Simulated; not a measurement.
Method: DFT PBE, scalar-relativistic, plane waves, PAW. All cells share a 420 eV cutoff and Γ-centred k meshes spaced at most about 0.3 Å⁻¹ (about 0.25 or finer for metals, 2π included). No spin polarisation in the final relaxations.

All energies are static (0 K, no zero-point motion).

Compare these two cells of Li2Hf2O, each relaxed at this level.

A.

```cif
data_structure
_symmetry_space_group_name_H-M 'Cmmm'
_symmetry_Int_Tables_number 65
_cell_length_a 5.4496
_cell_length_b 10.0997
_cell_length_c 3.4330
_cell_angle_alpha 90.000
_cell_angle_beta 90.000
_cell_angle_gamma 90.000
_cell_volume 188.95
loop_
_atom_site_label
_atom_site_type_symbol
_atom_site_symmetry_multiplicity
_atom_site_Wyckoff_symbol
_atom_site_fract_x
_atom_site_fract_y
_atom_site_fract_z
_atom_site_occupancy
Li1 Li 2 a 0.00000 0.00000 0.00000 1
Li2 Li 2 b 0.50000 0.00000 0.00000 1
Hf1 Hf 4 j 0.50000 0.29532 0.50000 1
O1 O 2 d 0.00000 0.00000 0.50000 1
```

B.

```cif
data_structure
_symmetry_space_group_name_H-M 'I4/mmm'
_symmetry_Int_Tables_number 139
_cell_length_a 3.0248
_cell_length_b 3.0248
_cell_length_c 15.9441
_cell_angle_alpha 90.000
_cell_angle_beta 90.000
_cell_angle_gamma 90.000
_cell_volume 145.88
loop_
_atom_site_label
_atom_site_type_symbol
_atom_site_symmetry_multiplicity
_atom_site_Wyckoff_symbol
_atom_site_fract_x
_atom_site_fract_y
_atom_site_fract_z
_atom_site_occupancy
Li1 Li 4 d 0.00000 0.50000 0.25000 1
Hf1 Hf 4 e 0.00000 0.00000 0.41045 1
O1 O 2 a 0.00000 0.00000 0.00000 1
```

**Question.** Which would you expect to be lower, and how large is the difference?

**Answer.** A is lower, by 0.33 eV/atom. A has space group Cmmm (No. 65), 18.9 Å³/atom and no gap on its mesh; B has space group I4/mmm (No. 139), 14.6 Å³/atom and no gap. Counting Hf or Li atoms around O (for each partner element, those within 1.25 times its shortest distance or 1.15 times the sum of covalent radii, where it is the nearest in units of that sum or under 1.3), A has O 4 and B has O 8. The lower one is the more open, so pressure narrows the difference. Both come from invented guesses. A third cell relaxed alike, in Cmmm, lies 296 meV/atom below the lower of the two.

These runs have no spin–orbit coupling, which can matter for Hf. The zero gap of Cmmm may come from the functional, which often closes small gaps, or the cell may be a true semimetal. Cells relaxed within their symmetry can be saddle points.

Time and hardware: 3 of the runs behind this (PBE cell relaxation; inputs of 5 atoms) took 6.5 to 12 min of wall time each, on one thread of Intel Xeon at 2.5 GHz (Skylake/Cascade Lake). Launch command: `dft run input.yaml --threads 1 --pin off --max-ram 2560MiB --backend cpu --events-out ev --progress --plain --runs-dir out`. The hosts were shared with other jobs. The program was a development build.
